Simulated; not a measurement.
All cells: G0W0@PBE, full frequency by contour deformation, hard PAW set made for 700 eV, band sums completed; response cutoff 200 eV, empty bands to 110 eV before completion, primitive cells on a 4×4×4 mesh, no spin-orbit coupling. Band edges are those of the mesh. The build that completes the sums treats q → 0 its own way. The mesh is coarse, the sums aren't at the basis limit and many cells are compressed or hypothetical, so the values aren't those of the ambient crystals.

(1) Which cell has the G0W0 correction to the gap between the Kohn-Sham band edges equal to 1.85 eV?
A.
```
Al Li O
1.0
     1.35100    0.78000    4.56767
    -1.35100    0.78000    4.56767
     0.00000   -1.56000    4.56767
Al Li O
1 1 2
Direct
  0.00000 0.00000 0.00000
  0.50000 0.50000 0.50000
  0.25000 0.25000 0.25000
  0.75000 0.75000 0.75000
```
B.
```cif
data_structure
_symmetry_space_group_name_H-M 'P 1'
_symmetry_Int_Tables_number 1
_cell_length_a 2.8878
_cell_length_b 2.8878
_cell_length_c 2.8878
_cell_angle_alpha 60.000
_cell_angle_beta 60.000
_cell_angle_gamma 60.000
_cell_volume 17.03
loop_
_atom_site_label
_atom_site_type_symbol
_atom_site_fract_x
_atom_site_fract_y
_atom_site_fract_z
_atom_site_occupancy
Li1 Li 0.00000 0.00000 0.00000 1
H1 H 0.50000 0.50000 0.50000 1
```
C.
```
Al P
1.0
     0.00000    2.63445    2.63445
     2.63445    0.00000    2.63445
     2.63445    2.63445    0.00000
Al P
1 1
Direct
  0.00000 0.00000 0.00000
  0.25000 0.25000 0.25000
```
D.
```cif
data_structure
_symmetry_space_group_name_H-M 'P 1'
_symmetry_Int_Tables_number 1
_cell_length_a 2.4701
_cell_length_b 2.4701
_cell_length_c 2.4701
_cell_angle_alpha 60.000
_cell_angle_beta 60.000
_cell_angle_gamma 60.000
_cell_volume 10.66
loop_
_atom_site_label
_atom_site_type_symbol
_atom_site_fract_x
_atom_site_fract_y
_atom_site_fract_z
_atom_site_occupancy
B1 B 0.00000 0.00000 0.00000 1
N1 N 0.25000 0.25000 0.25000 1
```

## Answers

(1) B. The others: LiAlO2 3.12 eV, BN 2.04 eV, AlP 0.91 eV.

This ran on a trial build of the method. Model cells at fixed atoms, which needn't be the relaxed known crystals. The mesh overscreens AlP strongly, which shrinks the G0W0 correction.
